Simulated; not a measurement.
ZrTi3Si8: stable or not

The structure comes from a generated guess, relaxed at this level; another structure or a mixture of phases may lie lower.

Level of theory: DFT PBE, scalar-relativistic, plane waves, PAW. Plane waves to 420 eV, a 10×10×6 mesh through Γ for the 12-atom cell and 0.10 eV Gaussian smearing; no spin polarisation.

```cif
data_structure
_symmetry_space_group_name_H-M 'P 1'
_symmetry_Int_Tables_number 1
_cell_length_a 4.9827
_cell_length_b 4.9827
_cell_length_c 8.3984
_cell_angle_alpha 90.000
_cell_angle_beta 90.000
_cell_angle_gamma 121.278
_cell_volume 178.21
loop_
_atom_site_label
_atom_site_type_symbol
_atom_site_fract_x
_atom_site_fract_y
_atom_site_fract_z
_atom_site_occupancy
Zr1 Zr 0.00000 0.00000 0.50000 1
Ti1 Ti 0.50000 0.00000 0.75206 1
Ti2 Ti 0.00000 0.50000 0.24794 1
Ti3 Ti 0.50000 0.50000 0.00000 1
Si1 Si 0.50000 0.00000 0.08606 1
Si2 Si 0.00000 0.50000 0.59456 1
Si3 Si 0.50000 0.00000 0.40544 1
Si4 Si 0.00000 0.50000 0.91394 1
Si5 Si 0.00000 0.00000 0.15691 1
Si6 Si 0.50000 0.50000 0.66856 1
Si7 Si 0.00000 0.00000 0.84309 1
Si8 Si 0.50000 0.50000 0.33144 1
```

The zero of energy is the elements' standard structures at the same level; no fitted shifts are applied.

Task: These tests were run: energy against the elements; phonons at Γ. What do they show?

Result:

```json
{"test": "energy against the elements", "result": "−0.54 eV/atom"}
{"test": "phonons at Γ", "result": "lowest optical mode 126 cm⁻¹"}
```

It fails none of these tests. Whether a mixture of other phases lies lower isn't tested here. Phonons away from Γ weren't computed.

The run for the phonons used a 10×10×6 k mesh and Fermi–Dirac smearing of 0.15 eV.

Wall times, where recorded: PBE single point (2 runs, 12 atoms), 3.8 to 19 s each; PBE cell relaxation (2 runs, 12 atoms), 30 s to 4.1 min each; PBE phonon run, 26 min. They ran on 4 threads of AMD EPYC 7R43 (Zen 3). Launch command: `dft run input.yaml --threads 4 --pin off --max-ram 8192MiB --backend cpu --events-out ev --progress --plain --runs-dir out`. This isn't a like-for-like benchmark. The hosts were shared, and the program was a development build.
